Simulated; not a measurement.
Method: DFT PBE, scalar-relativistic, plane waves, PAW. All cells share a 420 eV cutoff and Γ-centred k meshes spaced at most about 0.3 Å⁻¹ (about 0.25 or finer for metals, 2π included). Collinear spin in cells that started with moments and kept them past the coarse steps, no spin elsewhere.

Each of these unrelaxed guesses is relaxed in cell and atoms within its symmetry. A guess keeps its type if space group and coordination stay and the shape of the cell changes little (axis ratios within about 15 %, angles within 6°); the volume may change.

1. LuHfO2

```
CELL_PARAMETERS angstrom
4.26646 0.00000 0.00000
-2.13323 3.69487 0.00000
0.00000 0.00000 8.61452
ATOMIC_POSITIONS crystal
Lu 0.33333 0.66667 0.04967
Lu 0.66667 0.33333 0.54967
Hf 0.00000 0.00000 0.06206
Hf 0.00000 0.00000 0.56206
O 0.33333 0.66667 0.69781
O 0.66667 0.33333 0.19781
O 0.00000 0.00000 0.34883
O 0.00000 0.00000 0.84883
```

2. Sr7Tl

```
CELL_PARAMETERS angstrom
7.55885 0.00000 0.00000
-3.77942 6.54615 0.00000
0.00000 0.00000 6.02493
ATOMIC_POSITIONS crystal
Sr 0.49963 0.99926 0.00000
Sr 0.49963 0.50037 0.00000
Sr 0.00074 0.50037 0.00000
Sr 0.33925 0.16963 0.50000
Sr 0.83037 0.16963 0.50000
Sr 0.83037 0.66075 0.50000
Sr 0.33333 0.66667 0.50000
Tl 0.00000 0.00000 0.00000
```

3. WBrCl3 (collinear spin from parallel moments)

```
CELL_PARAMETERS angstrom
3.39514 1.96019 2.94356
-3.39514 1.96019 2.94356
0.00000 -3.92038 2.94356
ATOMIC_POSITIONS crystal
W 0.00183 0.00183 0.00183
Br 0.47343 0.47343 0.47343
Cl 0.10317 0.52877 0.52877
Cl 0.52877 0.52877 0.10317
Cl 0.52877 0.10317 0.52877
```

Question: Which guesses survive the relaxation?

Answer: Guess 2 keeps its type.

```tsv
guess	kept	start group	end group	V start (Å³/atom)	V end	b/a and c/a, end over start	nearest neighbours start	nearest neighbours end
1	no	P6_3mc	P6_3mc	17.0	16.3	1.00, 1.69	Hf 1, Lu 6, O 1/10	Hf 4, Lu 3, O 3/4
2	yes	P-6m2	P-6m2	37.3	49.5	1.00, 1.00	Sr 12, Tl 12	Sr 12, Tl 12
3	no	R3m	R3m	23.5	52.8	1.00, 0.51	Br 3, Cl 1, W 12	Br 1, Cl 1, W 4
```

Neighbours count within 15 % of an atom's shortest distance; end groups are read at 0.02 Å (0.05 Å in metals).

Weakly bound directions are ill-defined at this level, which has no dispersion term (WBrCl3 R3m). Spin–orbit coupling, which can matter for Hf, Tl and W, is left out. Another magnetic order may lie lower. Cells relaxed within their symmetry can be saddle points.

In counts of neighbours, a slash parts the counts of unlike sites.

Timing: 3 of the runs behind this (PBE cell relaxation; inputs of 5 to 8 atoms) took 95 s to 9.4 min of wall time each, on one thread of various Arm Neoverse and Intel Xeon processors. Launch command: `dft run input.yaml --threads 1 --pin off --max-ram 2560MiB --backend cpu --events-out ev --progress --plain --runs-dir out`. The hosts were shared, and the program was a development build.
